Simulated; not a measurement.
## A strain series on BaF2 (fluorite): isotropic on every length

BaF2 (fluorite), relaxed with r2SCAN in a plane-wave code, then strained (isotropic on every length; changes of length per length, axes as in the cell below) with the atoms relaxed again within the symmetry that is left. Space group Fm-3m (No. 225), cubic; a = 6.194 Å in the conventional setting, 19.81 Å³ an atom. Around Ba lie 8 F at 2.68 Å; around F lie 4 Ba at 2.68 Å. Calculated for a static, non-magnetic cell.

```yaml
crystal:
  lattice:
    - [0.00000, 3.09716, 3.09716]
    - [3.09716, 0.00000, 3.09716]
    - [3.09716, 3.09716, 0.00000]
  atoms:
    - { symbol: Ba, position: [0.00000, 0.00000, 0.00000] }
    - { symbol: F, position: [0.25000, 0.25000, 0.25000] }
    - { symbol: F, position: [0.75000, 0.75000, 0.75000] }
```

Gaps are the least over each mesh (PBE 8×8×8, r2SCAN 8×8×8, HSE06 6×6×6 when unstrained) and the special points, which keep their unstrained names; stress is the change from the unstrained cell, compression positive.

| strain (%) | gap, PBE (eV) | gap, r2SCAN (eV) | gap, HSE06 (eV) | edges, HSE06 | mean stress, r2SCAN (GPa) | energy rise, r2SCAN (meV/atom) |
| --- | --- | --- | --- | --- | --- | --- |
| -0.92 | 6.963 | 7.529 | 8.890 | Γ–K (0.64) → Γ | +1.81 | 3.0 |
| 0.0 | 6.840 | 7.412 | 8.765 | Γ–K (0.61) → Γ | 0.00 | 0.0 |
| +2.95 | 6.451 | 7.040 | 8.363 | Γ–K (0.58) → Γ | -4.34 | 26.4 |
| +3.0 | 6.444 | 7.034 | 8.356 | Γ–K (0.58) → Γ | -4.39 | 27.3 |

Between zero and the nearest strains the slope of the HSE06 gap against strain is -0.136 eV per percent for negative and -0.136 for positive strain.

Spin-orbit coupling is left out.

Where an edge lies off the special points, it is a point of the mesh or the k point where a search put PBE's edge or least direct gap, reused for the other functionals, whose own edges may lie a little apart.

The meshes of the hybrids are coarse, so their gaps aren't converged to the digits shown.

Wall-clock times with 3 atoms in the input: PBE single point (4 runs), 0.78 to 1.6 s each; r2SCAN single point (4 runs), 1.8 to 3.3 s each; HSE06 single point (4 runs), 42 to 95 s each. They ran on 4 threads of AMD EPYC (Zen 3) or Arm Neoverse V1 (where recorded). Launch command of the longest: `dft run input.yaml --threads 4 --pin off --max-ram 4608MiB --backend cpu --events-out ev --progress --plain --runs-dir out`. This isn't a like-for-like benchmark. Some hosts were shared, and the program was a development build.
